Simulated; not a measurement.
Kick test of a cell of TaC

The cell was reached from a generator's guess, though it ends in a space group that the Crystallography Open Database lists for this formula.

These are results of DFT PBE, scalar-relativistic, plane waves, PAW, not measurements. Settings: cutoff 420 eV, Γ-centred mesh 22×22×22 on the computed 2-atom cell, Gaussian smearing of 0.10 eV; no spin polarisation.

The cell below (2 atoms, space group Fm-3m (No. 225)) is relaxed within its symmetry.

```cif
data_structure
_symmetry_space_group_name_H-M 'P 1'
_symmetry_Int_Tables_number 1
_cell_length_a 3.1646
_cell_length_b 3.1646
_cell_length_c 3.1646
_cell_angle_alpha 60.000
_cell_angle_beta 60.000
_cell_angle_gamma 60.000
_cell_volume 22.41
loop_
_atom_site_label
_atom_site_type_symbol
_atom_site_fract_x
_atom_site_fract_y
_atom_site_fract_z
_atom_site_occupancy
Ta1 Ta 0.50000 0.50000 0.50000 1
C1 C 0.00000 0.00000 0.00000 1
```

For the test a repeat of it with 8 atoms (edges 3.16, 5.48, 5.48 Å) was strained at random (σ = 1.5 % a component), the atoms were moved at random (σ = 0.15 Å), and all was relaxed again on a coarse 8×4×4 mesh (in the run’s order of axes) with 0.20 eV smearing, with no symmetry imposed.

These runs have no spin–orbit coupling, which can matter for Ta. The cell is a metal run without spin; a magnetic state may lie lower.

Question: Does it come back?

Answer: It returns, within 1 meV/atom of the unmoved cell on that mesh and with the same symmetry when read at 0.1 Å. No instability shows in this cell; modes of other wave vectors, which need another repeat, aren't tested.

Wall times, where recorded: PBE single point (8 atoms), 2.6 s; PBE cell relaxation (2 runs, 2 to 8 atoms), 9.1 to 73 s each. They ran on one thread of AMD EPYC 9R45 (Zen 5). Launch command: `dft run input.yaml --threads 1 --pin off --max-ram 2560MiB --backend cpu --events-out ev --progress --plain --runs-dir out`. The times give a sense of scale, and aren't a controlled comparison. The hosts were shared, and the program was a development build.
